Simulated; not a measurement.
input.yaml

```yaml
crystal:
  lattice:
    - [14.0, 0.0, 0.0]
    - [0.0, 14.4, 0.0]
    - [0.0, 0.0, 14.8]
  atoms:
    - { symbol: Pt, position: [0.5, 0.5, 0.5], spin: 2.0 }
  symmetry: { detect: false, time_reversal: true }
hamiltonian:
  xc: rpbe
  pseudopotentials:
    kind: paw
    paw:
      Pt: "pseudopotentials/Pt.paw"
basis:
  ecutwfc: 420
  fft_grid_basis: typed
kpoints:
  mp_grid: { grid: [1, 1, 1], shift: [0, 0, 0] }
magnetization:
  spin_polarized: true
scf:
  occupations: { method: fermi_dirac, width: 0.01 }
```

Output

```
Engine: dft, aarch64-unknown-linux-gnu
Pseudopotentials: kind: paw
Pseudopotential: Pt, paw, valence charge 18, recommended cutoff 420 eV (normal) 
Functional definition: RPBE
  parameter kappa = 0.804
  parameter beta = 0.06672455060314922
  exchange = rpbe_x(kappa = kappa, mu = beta*pi^2/3)
  correlation = pbe_c(beta = beta)
Crystal: 1 atoms, lattice volume = 2983.680 Å³
Basis set: ecut = 420 eV, 58327 PW (Γ)
Bands: 14, of which v1, the nominal top of the filled ones, is band 9 counted from 1 (8 counted from 0)
Symmetry: 1 space group operations
k-points: 1
Non-local potential: Pt, projectors of the file, l = 0: 3, l = 1: 2, l = 2: 2, l = 3: 1
PAW form: soft (Blöchl's): semilocal exchange-correlation on the pseudo side does not see the compensation charge
PAW frozen core: Pt, regenerated for the run's functional, and the local potential with it (the file was generated under x = pbe(κ = 0.804, μ = 0.2195149727645171), c = pbe(β = 0.06672455060314922))
PAW one-centre angular grid: Pt, 590 points (default); XC on 64 Gauss nodes
Initial density: superposition of atomic densities (neutral atoms: chi_scale 0, normalization atom)
Starting moments: Σ|m| = 2 μB on 1 of 1 site
Initial wavefunctions: pseudopotential atomic-orbital guess
Functional: x = rpbe, c = pbe(β = 0.06672455060314922)
iter 1 solved again at ethr=1.37e-5 eV; its pass at ethr=3.10e-3 eV (dr2=2.47e-3 eV) is discarded
SCF iter   1: F=—  HF=-12531.838403 eV  |F-HF|=—  |Δ(HF+E_count)|=         —  Δρ=3.53e-4 (↑2.00e-4 ↓3.53e-4)  dr2=2.67e-3  dr2_m=1.91e-3  M=2.000 μB ∫|m|=2.001 μB  β_m=0.65  ethr=1.37e-5  ⟨swp⟩=3.5  Hψ=248  notcnv=0
Mixer restart at iter 1: flushing history
spin=Collinear: Resta preconditioning applied to the charge; magnetization (m = ρ↑ − ρ↓) channel mixes plain (no charge-response kernel on spin).
SCF iter   2: F=—  HF=-12531.838815 eV  |F-HF|=—  |Δ(HF+E_count)|=   4.12e-4  Δρ=2.26e-4 (↑2.26e-4 ↓4.50e-5)  dr2=1.10e-3  dr2_m=4.83e-4  M=2.000 μB ∫|m|=2.001 μB  β_m=0.46  ethr=1.37e-5  ⟨swp⟩=4.0  Hψ=66  notcnv=0
SCF iter   3: F=—  HF=-12531.999916 eV  |F-HF|=—  |Δ(HF+E_count)|=         —  Δρ=4.34e-3 (↑8.95e-5 ↓4.34e-3)  dr2=1.10e-1  dr2_m=1.29e-1  M=2.000 μB ∫|m|=2.003 μB  β_m=1.00  ethr=6.13e-6  ⟨swp⟩=3.0  Hψ=55  notcnv=0  κ⁻¹=1.0e0(r=1)
SCF iter   4: F=—  HF=-12531.931780 eV  |F-HF|=—  |Δ(HF+E_count)|=   6.81e-2  Δρ=2.46e-4 (↑2.46e-4 ↓1.16e-4)  dr2=1.33e-4  dr2_m=8.00e-4  M=2.000 μB ∫|m|=2.005 μB  β_m=0.46  ethr=2.78e-4  ⟨swp⟩=2.5  Hψ=54  notcnv=0
SCF iter   5: F=—  HF=-12531.932357 eV  |F-HF|=—  |Δ(HF+E_count)|=   5.76e-4  Δρ=1.40e-4 (↑1.40e-4 ↓6.96e-5)  dr2=3.87e-5  dr2_m=2.74e-4  M=2.000 μB ∫|m|=2.005 μB  β_m=0.73  ethr=7.39e-7  ⟨swp⟩=2.5  Hψ=68  notcnv=0  defer=1
...
SCF iter  21: F=—  HF=-12531.939515 eV  |F-HF|=—  |Δ(HF+E_count)|=   6.67e-3  Δρ=1.46e-4 (↑1.46e-4 ↓9.55e-5)  dr2=8.69e-4  dr2_m=5.59e-5  M=2.000 μB ∫|m|=2.017 μB  ethr=5.65e-11  ⟨swp⟩=5.5  Hψ=219  notcnv=0
SCF iter  22: F=—  HF=-12531.945802 eV  |F-HF|=—  |Δ(HF+E_count)|=   6.29e-3  Δρ=1.31e-4 (↑5.09e-5 ↓1.31e-4)  dr2=5.32e-4  dr2_m=9.89e-5  M=2.000 μB ∫|m|=2.018 μB  ethr=5.65e-11  ⟨swp⟩=5.5  Hψ=228  notcnv=0
SCF iter  23: F=—  HF=-12531.945731 eV  |F-HF|=—  |Δ(HF+E_count)|=   7.07e-5  Δρ=4.16e-5 (↑1.58e-5 ↓4.16e-5)  dr2=3.59e-5  dr2_m=1.33e-5  M=2.000 μB ∫|m|=2.018 μB  ethr=5.65e-11  ⟨swp⟩=4.5  Hψ=186  notcnv=0
SCF iter  24: F=—  HF=-12531.945735 eV  |F-HF|=—  |Δ(HF+E_count)|=   3.84e-6  Δρ=5.98e-5 (↑7.78e-6 ↓5.98e-5)  dr2=4.57e-5  dr2_m=2.44e-5  M=2.000 μB ∫|m|=2.018 μB  ethr=5.65e-11  ⟨swp⟩=3.0  Hψ=154  notcnv=0
SCF iter  25: F=—  HF=-12531.945737 eV  |F-HF|=—  |Δ(HF+E_count)|=   2.33e-6  Δρ=2.14e-5 (↑3.07e-6 ↓2.14e-5)  dr2=4.20e-6  dr2_m=3.68e-6  M=2.000 μB ∫|m|=2.018 μB  ethr=5.65e-11  ⟨swp⟩=3.0  Hψ=149  notcnv=0
SCF iter  26: F=—  HF=-12531.945739 eV  |F-HF|=—  |Δ(HF+E_count)|=   1.23e-6  Δρ=8.70e-6 (↑1.30e-6 ↓8.70e-6)  dr2=1.02e-6  dr2_m=5.19e-7  M=2.000 μB ∫|m|=2.018 μB  ethr=5.65e-11  ⟨swp⟩=2.0  Hψ=114  notcnv=0
SCF iter  27: F=—  HF=-12531.945739 eV  |F-HF|=—  |Δ(HF+E_count)|=   1.33e-8  Δρ=2.90e-6 (↑8.91e-7 ↓2.90e-6)  dr2=1.75e-7  dr2_m=6.02e-8  M=2.000 μB ∫|m|=2.018 μB  ethr=5.65e-11  ⟨swp⟩=1.5  Hψ=103  notcnv=0
SCF iter  28: F=-12531.945739 eV  HF=-12531.945739 eV  |F-HF|=2.68e-9  |Δ(HF+E_count)|=   1.33e-8  Δρ=5.36e-7 (↑2.28e-7 ↓5.36e-7)  dr2=6.68e-9  dr2_m=1.81e-9  M=2.000 μB ∫|m|=2.018 μB  ethr=5.65e-11  ⟨swp⟩=1.5  Hψ=93  notcnv=0
SCF iter  29: F=-12531.945739 eV  HF=-12531.945739 eV  |F-HF|=2.68e-9  |Δ(HF+E_count)|=    0.00e0  Δρ=5.36e-7 (↑2.28e-7 ↓5.36e-7)  dr2=6.68e-9  dr2_m=1.81e-9  M=2.000 μB ∫|m|=2.018 μB  ethr=3.71e-11  ⟨swp⟩=1.0  Hψ=83  notcnv=0
SCF 1 converged in 29 iterations: F = -12531.945739 eV  dr2 = 6.68e-9
iteration 29: the least curvature of the free energy that was read at this close is 0.003 (0.186 in the run's own bands): near zero (its residual is 0.004), and the free energy falls along no way that was tried (none was if the reading's last walks met no value under 0.05)
at 7 of the mixer's solves, the last at iteration 18, it left a direction of its history that read negative out of its fit and stepped the other way along it
SCF converged after 29 iterations
Stability not told: the lowest value that the SCF's own minimisation read on its close, 1.4e-1 (residual 2.9e-3), is positive but too near zero to vouch for directions that it does not look along, and a probe of this close did not settle it: no lower mode is shown, and none is ruled out
Magnetization: 2.0000 μB (10.0000 up, 8.0000 down)
Absolute magnetization: 2.0112 μB (∫|ρ↑−ρ↓|, with the PAW one-centre terms)
Spin contamination: 0.0009 ħ² per cell (⟨S²⟩ above its minimum at these occupations)
Per-site moments (μB) at R_I (Å): [(1.9999886695976399, 5.775)]
Free energy (F): -12531.945739 eV
Harris-Foulkes:  -12531.945739 eV  (|F-HF|=2.68e-9)
Internal energy: -12531.944211 eV  (E = F + TS)
E sigma→0 (E₀):  -12531.944975 eV
Entropy (-TS):   -0.001527 eV (-1.527 meV/atom)
Fermi energy:    -5.127143 eV
--- Per-component energies (eV) ---
  E_band       = -595.947782
  E_kinetic    = 638.099754
  E_local      = -5523.046808  (includes V_loc(G=0)·N_el)
  E_nonlocal   = 204.224475
  E_hartree    = 2335.804515
  E_xc         = -257.858276
  E_vxc        = -296.074049  (∫ρ·V_xc dr)
  E_paw        = -9469.742242  (= ΣΔE_a)
  E_vpaw       = -290.759391  (= ΣTr[D̂ρ^β])
  E_aug_tail   = 0.000208  (compensation charges beyond the density's cutoff)
  E_ewald      = -459.388518
  E_core_change = -0.037321  (= ΣΔE_core)
  E_smearing   = -0.001527  (= −TS)
  E_closure    = 0.000000  (closes the sum)
  Σ components = -12531.945739   (vs F -12531.945739, Δ=0.00e0)
--- Band table (eV) ---
  k-point 0 ↑: bands = ["-101.5915", "-56.7373", "-55.5908", "-55.5902", "-7.2935", "-6.3089", "-6.3087", "-5.9154", "-5.9154", "-5.7847", "-1.0728", "-0.8677", "-0.8656", "-0.0774"]
  k-point 0 ↓: bands = ["-101.1185", "-55.6698", "-55.1962", "-55.1961", "-5.6892", "-5.6889", "-5.1770", "-5.1770", "-5.0843", "-4.8179", "-0.3795", "-0.3371", "-0.3330", "0.0803"]
```

Cost: a run of the calculation behind this took 79 s of wall time on 4 threads of Arm Neoverse V1, with a peak memory of 1.6 GiB. Launch command: `dft run input.yaml --threads 4 --pin off --max-ram 8192MiB --backend cpu --events-out ev --progress --plain --runs-dir out`. The host was shared, so the time is rough. The program was a development build.
